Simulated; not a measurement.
## TlI: stable or not

The cell was found from a structure generator's guess, not taken from experiment.

These are results of an electronic-structure code, DFT PBE, scalar-relativistic, plane waves, PAW, not measurements. Settings of the last relaxation (2-atom cell): 420 eV, 6×6×6 k points, Gaussian smearing of 0.02 eV, no spin polarisation.

```
CELL_PARAMETERS angstrom
0.00000 3.97389 3.97389
3.97389 0.00000 3.97389
3.97389 3.97389 0.00000
ATOMIC_POSITIONS crystal
Tl 0.00000 0.00000 0.00000
I 0.75000 0.75000 0.75000
```

Formation energies are uncorrected and refer to the elements' standard structures at the same level.

Q: These tests were run: energy against the elements; phonons on a 2×2×2 q mesh; elastic tensor. What do they show?

A:

```
                       test                         result
energy against the elements                 −0.602 eV/atom
  phonons on a 2×2×2 q mesh  no imaginary mode on the mesh
             elastic tensor         least eigenvalue 0 GPa
```

It fails none of these tests. Other phases of the system weren't compared here, so this isn't yet thermodynamic stability.

Spin–orbit coupling, which can matter for I and Tl, is left out. The reference form of I is held partly by dispersion forces, which this level lacks. The run for the phonons used a 6×6×6 k mesh. The run for the elastic tensor used a 6×6×6 k mesh. Another cell of TlI relaxed alike, in P-6m2, lies 50 meV/atom lower, so this cell isn't the stable form at this level.

Wall time of the runs, where recorded: PBE single point (2 atoms), 1.6 s; PBE cell relaxation (3 runs, 2 atoms), 9.2 to 17 s each; PBE phonon run, 2.3 min; PBE elastic-constant run (2 atoms), 2.4 min. They ran on one thread of Arm Neoverse V1. The times give a sense of scale, and aren't a controlled comparison. The hosts were shared, and the program was a development build.
